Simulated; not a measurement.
**AlSi2N: a bulk modulus from differences**

The cell was found from a proposed guess, not taken from experiment.

The calculation used DFT PBE, scalar-relativistic, plane waves, PAW. Plane waves to 420 eV, a 10×6×6 mesh through Γ for the 8-atom cell and 0.10 eV Gaussian smearing; no spin polarisation.

```yaml
crystal:
  lattice:
    - [3.49505, 0.00000, 0.00000]
    - [0.00000, 7.07232, 0.00000]
    - [0.00000, 0.00000, 4.84645]
  atoms:
    - { symbol: Al, position: [0.50000, 0.09657, 0.55453] }
    - { symbol: Al, position: [0.00000, 0.90343, 0.05453] }
    - { symbol: Si, position: [0.50000, 0.66889, 0.43718] }
    - { symbol: Si, position: [0.00000, 0.63177, 0.73948] }
    - { symbol: Si, position: [0.00000, 0.33111, 0.93718] }
    - { symbol: Si, position: [0.50000, 0.36823, 0.23948] }
    - { symbol: N, position: [0.50000, 0.90105, 0.26881] }
    - { symbol: N, position: [0.00000, 0.09895, 0.76881] }
```

The cell was set to several volumes, with shape and atoms relaxed at each where symmetry leaves them free. Pressure is positive in compression, and energies count from the lowest row. No row has a gap on its mesh.

| row | V (Å³/atom) | P (GPa) | ΔE (meV/atom) |
| --- | --- | --- | --- |
| 1 | 13.177 | 17.55 | 89.9 |
| 2 | 13.627 | ? | ? |
| 3 | 14.076 | 7.64 | 20.3 |
| 4 | 14.525 | 3.52 | 4.8 |
| 5 | 14.974 | 0.02 | 0.0 |
| 6 | 15.424 | -2.98 | 4.2 |
| 7 | 15.873 | -5.57 | 16.3 |
| 8 | 16.472 | -8.47 | 42.7 |

Question: Find B = −V·ΔP/ΔV from rows 4 and 6 and from rows 1 and 3, and from the two its slope B′ and its value B0 at zero pressure.

Answer: Rows 4 and 6 give −(14.525 + 15.424)/2 × (-2.98 − (3.52))/(15.424 − 14.525) = 108.3 GPa at a mean pressure of 0.27 GPa. Rows 1 and 3 give −(13.177 + 14.076)/2 × (7.64 − (17.55))/(14.076 − 13.177) = 150.2 GPa at a mean pressure of 12.60 GPa. So B′ = (150.2 − 108.3)/(12.60 − (0.27)) = 3.40 and B0 = 108.3 − 3.40 × (0.27) = 107.4 GPa. A third-order Birch–Murnaghan fit to all the energies gives B0 = 107.8 GPa and B′ = 3.9.

Question: Estimate the pressure and energy of row 2.

Answer: From row 5, V0 = 14.974 × (1 + (0.02)/107.4) = 14.977 Å³/atom. Murnaghan's form P = (B0/B′)·[(V0/V)^B′ − 1] gives (107.4/3.40) × [(14.977/13.627)^3.40 − 1] = 11.96 GPa; the computed pressure is 12.34 GPa, so the estimate is off by -0.38 GPa. The work of compression from row 3, with the mean of the two pressures, gives ΔE = 20.3 + (11.96 + 7.64)/2 × (14.076 − 13.627)/160.2 × 1000 = 47.8 meV/atom (1 eV/Å³ = 160.2 GPa); the computed value is 48.3 meV/atom.

All volumes keep the k mesh of the relaxed cell. A later test with randomly moved atoms came back to the same energy, though modes that don't fit the test's cell weren't probed.

Wall-clock times with 8 atoms in the input, where recorded: PBE cell relaxation (2 runs), 1.8 to 3.7 min each; PBE fixed-volume relaxation (7 runs), 4.3 to 5.7 min each. They ran on one thread of Intel Xeon at 2.5 GHz (Skylake/Cascade Lake). Launch command: `dft run input.yaml --threads 1 --pin off --max-ram 2560MiB --backend cpu --events-out ev --progress --plain --runs-dir out`. Each time covers all that its run computed. The hosts were shared with other jobs. The program was a development build.
